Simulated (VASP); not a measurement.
# Pb (Lead): interstitial H from one void to a neighbouring one

How hard is this move in Pb (Lead): interstitial H from one void to a neighbouring one? Both ends are relaxed first, then a band of images between them. The start is a cell from a database of measured crystal structures.

Program: VASP 6.6.1. Level of theory: PBE; plane waves and PAW (Pb), in the first sound run; inputs show where later runs differ. Results are calculated unless marked as measured.

**1. The host crystal**

The structure is cubic, space group Fm-3m (No. 225). The conventional cell has a = 4.950 Å, b = 4.950 Å, c = 4.950 Å, α = 90.00°, β = 90.00°, γ = 90.00°. Nearest to Pb lie 12 Pb at 3.50 Å.

As a file:

```
Pb
1.0
     0.00000    2.47502    2.47502
     2.47502    0.00000    2.47502
     2.47502    2.47502    0.00000
Pb
1
Direct
  0.00000 0.00000 0.00000
```

**2. Relax the host**

First cell and atoms are relaxed at a raised cutoff, so that later runs start from this functional's own cell.

The input, INCAR:

```
SYSTEM = Pb
PREC = Accurate
ENCUT = 350
EDIFF = 1E-06
NELM = 120
ISMEAR = 1
SIGMA = 0.15
LREAL = .FALSE.
ALGO = Normal
GGA = PE
NBANDS = 8
LORBIT = 11
LWAVE = .FALSE.
LCHARG = .FALSE.
KPAR = 3
IBRION = 2
NSW = 40
ISIF = 3
EDIFFG = -0.02
POTIM = 0.4
```

The input, POSCAR:

```
Pb
1.0
    0.0000000000      2.4750200000      2.4750200000
    2.4750200000      0.0000000000      2.4750200000
    2.4750200000      2.4750200000      0.0000000000
Pb
1
Direct
    0.0000000000      0.0000000000      0.0000000000
```

The input, KPOINTS:

```
Automatic mesh
0
Gamma
11 11 11
0 0 0
```

PAW data sets: Pb (PBE family, release 64).

Command:

```
mpirun -np 3 vasp_std
```

Log:

```text
[banner, memory and clock lines left out]
running    3 mpi-ranks, on    1 nodes
 distrk:  each k-point on    1 cores,    3 groups
 distr:  one band on    1 cores,    1 groups

 POSCAR found type information on POSCAR Pb
 POSCAR found :  1 types and       1 ions
 LDA part: xc-table for (Slater+PW92), standard interpolation
 POSCAR, INCAR and KPOINTS ok, starting setup
 FFT: planning ... GRIDC
 FFT: planning ... GRID_SOFT
 FFT: planning ... GRID
 WAVECAR not read
 entering main loop
       N       E                     dE             d eps       ncg     rms          rms(c)
DAV:   1     0.247358273893E+00    0.24736E+00   -0.11224E+03   896   0.264E+02
DAV:   2    -0.354260407044E+01   -0.37900E+01   -0.36129E+01  1280   0.276E+01
DAV:   3    -0.357696365104E+01   -0.34360E-01   -0.34320E-01  1032   0.288E+00
DAV:   4    -0.357702433084E+01   -0.60680E-04   -0.60679E-04  1544   0.144E-01
DAV:   5    -0.357702434579E+01   -0.14946E-07   -0.15042E-07  1104   0.138E-03    0.480E+00
DAV:   6    -0.357048168397E+01    0.65427E-02   -0.18220E-03  1224   0.158E-01    0.295E+00
DAV:   7    -0.356667888695E+01    0.38028E-02   -0.52205E-03  1080   0.271E-01    0.201E-01
DAV:   8    -0.356673861404E+01   -0.59727E-04   -0.75154E-05  1320   0.475E-02    0.240E-02
DAV:   9    -0.356673910328E+01   -0.48924E-06   -0.12933E-06  1304   0.533E-03
   1 F= -.35667391E+01 E0= -.35668931E+01  d E =-.356674E+01
 curvature:   0.00 expect dE= 0.000E+00 dE for cont linesearch  0.000E+00
 trial: gam= 0.00000 g(F)=  0.316E-64 g(S)=  0.168E-01 ort = 0.000E+00 (trialstep = 0.100E+01)
 search vector abs. value=  0.168E-01
 bond charge predicted
       N       E                     dE             d eps       ncg     rms          rms(c)
DAV:   1    -0.358118154360E+01   -0.14443E-01   -0.24423E-01  1088   0.170E+00    0.581E-01
DAV:   2    -0.357683927579E+01    0.43423E-02   -0.51032E-03  1040   0.392E-01    0.309E-01
DAV:   3    -0.357448107361E+01    0.23582E-02   -0.61805E-03  1088   0.268E-01    0.266E-01
DAV:   4    -0.357447414200E+01    0.69316E-05   -0.59449E-05  1320   0.463E-02    0.297E-01
DAV:   5    -0.357456069317E+01   -0.86551E-04   -0.43419E-05  1120   0.306E-02    0.632E-02
DAV:   6    -0.357456025595E+01    0.43722E-06   -0.12769E-06  1312   0.584E-03
   2 F= -.35745603E+01 E0= -.35750082E+01  d E =-.782115E-02
 trial-energy change:   -0.007821  1 .order   -0.008045   -0.016818    0.000728
 step:   0.9552(harm=  0.9585)  dis= 0.00000  next Energy=    -3.574577 (dE=-0.784E-02)
 reached required accuracy - stopping structural energy minimisation
```

Wall time 3.8 s (3 MPI ranks of Intel Xeon Platinum 8488C (Sapphire Rapids), shared host); peak memory 0.38 GiB; 7.4 s of CPU time.

The logs omit lines about the potential files and the build; timing stands in the text.

Parts of OUTCAR (step 2):

```text
ion  position               nearest neighbor table
   1  0.000  0.000  0.000-

  LATTYP: Found a face centered cubic cell.
 ALAT       =     4.9500400000

 Subroutine GETGRP returns: Found 48 space group operations
 (whereof 48 operations were pure point group operations)

The static configuration has the point symmetry O_h .

 Found     56 irreducible k-points:

   k-points           NKPTS =     56   k-points in BZ     NKDIM =     56   number of bands    NBANDS=      8

   dimension x,y,z NGX =    24 NGY =   24 NGZ =   24
   dimension x,y,z NGXF=    48 NGYF=   48 NGZF=   48

   ENCUT  =  350.0 eV  25.72 Ry    5.07 a.u.   5.34  5.34  5.34*2*pi/ulx,y,z

   NELECT =       4.0000    total number of electrons

 k-points in reciprocal lattice and weights: Automatic mesh
   0.00000000  0.00000000  0.00000000       0.001
   0.09090909  0.00000000  0.00000000       0.006
   0.18181818  0.00000000  0.00000000       0.006
   0.27272727  0.00000000  0.00000000       0.006
   0.36363636  0.00000000  0.00000000       0.006
   0.45454545  0.00000000  0.00000000       0.006
   0.09090909  0.09090909  0.00000000       0.005
   0.18181818  0.09090909  0.00000000       0.018
   0.27272727  0.09090909  0.00000000       0.018
[...]
-0.36363636  0.45454545  0.18181818       0.018
  -0.27272727  0.45454545  0.18181818       0.018

 average (electrostatic) potential at core
       1 -43.1048

 E-fermi :   4.6205

 k-point     1 :       0.0000    0.0000    0.0000
  band No.  band energies     occupation
      1      -6.8607      2.00000
      2      11.6880      0.00000
      3      11.6880      0.00000
      4      11.6880      0.00000
      5      14.3601      0.00000
      6      15.3223      0.00000
    ...

 k-point     2 :       0.0909    0.0000    0.0000
  band No.  band energies     occupation
      1      -6.7088      2.00000
      2       9.9942      0.00000
      3      11.4974      0.00000
      4      11.4974      0.00000
      5      13.9071      0.00000
      6      16.0922      0.00000
    ...

 k-point     3 :       0.1818    0.0000    0.0000
  band No.  band energies     occupation
      1      -6.2569      2.00000
      2       7.2731     -0.00000
      3      11.0599      0.00000
      4      11.0599      0.00000
      5      13.4724      0.00000
      6      16.7019      0.00000
    ...

  Total       -0.0164987     -0.0164987     -0.0164987     -0.0000000      0.0000000      0.0000000
  in kB       -0.8343901     -0.8343901     -0.8343901     -0.0000000      0.0000000      0.0000000
  external PRESSURE =      -0.8343901 kB  Pullay stress =       0.0000000 kB

  energy-cutoff  :      350.00
  volume of cell :       31.68
      direct lattice vectors                 reciprocal lattice vectors
     0.000000000  2.511425512  2.511425512    -0.199090117  0.199090117  0.199090117
     2.511425512  0.000000000  2.511425512     0.199090117 -0.199090117  0.199090117
     2.511425512  2.511425512  0.000000000     0.199090117  0.199090117 -0.199090117

 POSITION                                       TOTAL-FORCE (eV/Angst)
 -----------------------------------------------------------------------------------
      0.00000      2.51143      2.51143         0.000000      0.000000     -0.000000
 -----------------------------------------------------------------------------------
    total drift:                               -0.000000     -0.000000     -0.000000

  FREE ENERGIE OF THE ION-ELECTRON SYSTEM (eV)
  ---------------------------------------------------
  free  energy   TOTEN  =        -3.5745602559 eV

  energy  without entropy=       -3.5759040704  energy(sigma->0) =       -3.57500819

 reached required accuracy - stopping structural energy minimisation

 total charge
# of ion       s       p       d       tot
------------------------------------------
    1        1.734   1.288   0.065   3.087

[... 3 further parts left out ...]
```

CONTCAR:

```
Pb
   1.00000000000000
     0.0000000000000000    2.5114255118106010    2.5114255118106010
     2.5114255118106010    0.0000000000000000    2.5114255118106010
     2.5114255118106010    2.5114255118106010    0.0000000000000000
  Pb
     1
Direct
     1.0000000000000000    0.0000000000000000    0.0000000000000000
```

The k-mesh is coarse for a metal. The data set Pb keeps the semicore shell frozen, which is cheaper and a little less accurate. The run keeps the 48 symmetry operations of its start, so it cannot find a distortion of lower symmetry.

Step by step:

| step | energy less that of the first step (eV) | largest force (eV/Å) | pressure (GPa) | volume (Å³) |
| --- | --- | --- | --- | --- |
| 1 | 0.0000 | 0.0000 | 2.01 | 30.32 |
| 2 | -0.0078 | 0.0000 | -0.08 | 31.68 |

| conventional cell, symmetrised | before | after | change |
| --- | --- | --- | --- |
| a (Å) | 4.950 | 5.023 | +1.5 % |
| b (Å) | 4.950 | 5.023 | +1.5 % |
| c (Å) | 4.950 | 5.023 | +1.5 % |
| volume (Å³/atom) | 30.32 | 31.68 | +4.5 % |

The relaxed structure:

```xyz
1
Lattice="0.0000 2.5114 2.5114 2.5114 0.0000 2.5114 2.5114 2.5114 0.0000" Properties=species:S:1:pos:R:3 pbc="T T T"
Pb    0.0000    0.0000    0.0000
```

This step gave:

* electronic cycles: 15
* electrons: 4
* free energy (TOTEN): -3.575 eV
* energy at zero smearing: -3.575 eV
* Fermi energy: 4.620 eV
* labelled metallic, from the levels on this mesh: yes

The run ended after 2 ionic steps, 0.008 eV below its first step, once forces and stress met EDIFFG = -0.02.

[end of part 1 of 4]

[Lines on the potential files, build, host, timing and source positions are cut from VASP's logs without a mark.]

[Logs are printed without paths, hosts, clocks, repeated set-up lines and the standing remarks that a program may print on its own settings, such as how far it seeks lower states.]

[Hosts, paths, dates, database ids (printed as entryN), source tags and the programs' standing remarks are cut or masked in the printed files.]

[Runs that stopped without an error message from VASP are left out.]
